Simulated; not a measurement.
# Is this CdO structure a true minimum?

The cell was reached from a generator's guess, though it ends in a space group that the Crystallography Open Database lists for this formula.

The calculation used DFT PBE, scalar-relativistic, plane waves, PAW. Plane waves to 420 eV, a k mesh through Γ of 20×20×20 on the computed 2-atom cell and Gaussian smearing (0.10 eV); no spin polarisation.

The cell below (2 atoms, space group Fm-3m (No. 225)) is relaxed within its symmetry.

```yaml
crystal:
  lattice:
    - [0.00000, 2.38419, 2.38419]
    - [2.38419, 0.00000, 2.38419]
    - [2.38419, 2.38419, 0.00000]
  atoms:
    - { symbol: Cd, position: [0.50000, 0.50000, 0.50000] }
    - { symbol: O, position: [0.00000, 0.00000, 0.00000] }
```

For the test a repeat of it with 4 atoms (edges 3.37, 3.37, 5.84 Å) was strained at random (σ = 1.5 % a component), the atoms were moved at random (σ = 0.10 Å), and all was relaxed again on a coarse 8×8×8 mesh (in the run’s order of axes) with 0.20 eV smearing, with no symmetry imposed.

Task: Is the structure stable against such a distortion?

Result: It returns, within 1 meV/atom of the unmoved cell on that mesh and with the same symmetry when read at 0.1 Å (C2/m at 0.01 Å, so small strains and shifts remain). So it is stable against the distortions that fit this cell and that this random move excites. Modes that don't fit the cell aren't tested.

Wall time of the runs, where recorded: PBE single point (4 atoms), 4.7 s; PBE cell relaxation (2 runs, 2 to 4 atoms), 24 s to 3.8 min each. They ran on one thread of AMD EPYC 7R43 (Zen 3). Launch command: `dft run input.yaml --threads 1 --pin off --max-ram 2048MiB --backend cpu --events-out ev --progress --plain --runs-dir out`. This isn't a like-for-like benchmark. The hosts were shared with other jobs. The program was a development build.
